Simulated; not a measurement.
Computed with an electronic-structure code, DFT PBE, scalar-relativistic, plane waves, PAW. All cells share a 420 eV cutoff and Γ-centred k meshes spaced at most about 0.3 Å⁻¹ (about 0.25 or finer for metals, 2π included). Collinear spin in cells that started with moments and kept them past the coarse steps, no spin elsewhere.

The zero of energy is the elements' standard structures at the same level; no fitted shifts are applied.

A relaxed structure of CoW2 has 14.62 Å³/atom, +0.33 eV/atom against the elements, no gap on its mesh, a net moment of 0.28 μB/atom:

```cif
data_structure
_symmetry_space_group_name_H-M 'P-3m1'
_symmetry_Int_Tables_number 164
_cell_length_a 2.7403
_cell_length_b 2.7403
_cell_length_c 6.7424
_cell_angle_alpha 90.000
_cell_angle_beta 90.000
_cell_angle_gamma 120.000
_cell_volume 43.85
loop_
_atom_site_label
_atom_site_type_symbol
_atom_site_symmetry_multiplicity
_atom_site_Wyckoff_symbol
_atom_site_fract_x
_atom_site_fract_y
_atom_site_fract_z
_atom_site_occupancy
Co1 Co 1 a 0.00000 0.00000 0.00000 1
W1 W 2 d 0.33333 0.66667 0.68497 1
```

**Question.** Predict cell, energy and gap of CoRu2 with the same space group and Wyckoff sites.

**Answer.** CoRu2 has a = 2.653 Å, c = 6.375 Å: 12.95 Å³/atom, +0.18 eV/atom against the elements, no gap on its mesh, a net moment of 0.35 μB/atom. The volume per atom changes by -11.4 % and the formation energy by -0.15 eV/atom (from unrounded values). Covalent radii: W 1.62 Å, Ru 1.46 Å; electronegativities 2.36 and 2.20. The cell follows the size of the atom. Around Co lie 6 Ru at 2.60 Å and 6 Co at 2.65 Å; around Ru lie 3 Co at 2.60 Å and 9 Ru at 2.65–2.66 Å.

```
CELL_PARAMETERS angstrom
2.65260 0.00000 0.00000
-1.32630 2.29722 0.00000
0.00000 0.00000 6.37497
ATOMIC_POSITIONS crystal
Co 0.00000 0.00000 0.00000
Ru 0.33333 0.66667 0.67094
Ru 0.66667 0.33333 0.32906
```

The two cells were relaxed from separate starts that ended on the same group and sites; neither need be the stable form of its compound. Spin–orbit coupling, which can matter for W, is left out. Another magnetic order may lie lower. Cells relaxed within their symmetry can be saddle points.

Run times: of two of the runs behind this (PBE cell relaxation; inputs of 3 atoms), the shorter took 4.3 min of wall time and the longer 4.6 min, on one thread of Arm Neoverse V1. Launch command: `dft run input.yaml --threads 1 --pin off --max-ram 2560MiB --backend cpu --events-out ev --progress --plain --runs-dir out`. The hosts were shared with other jobs. The program was a development build.
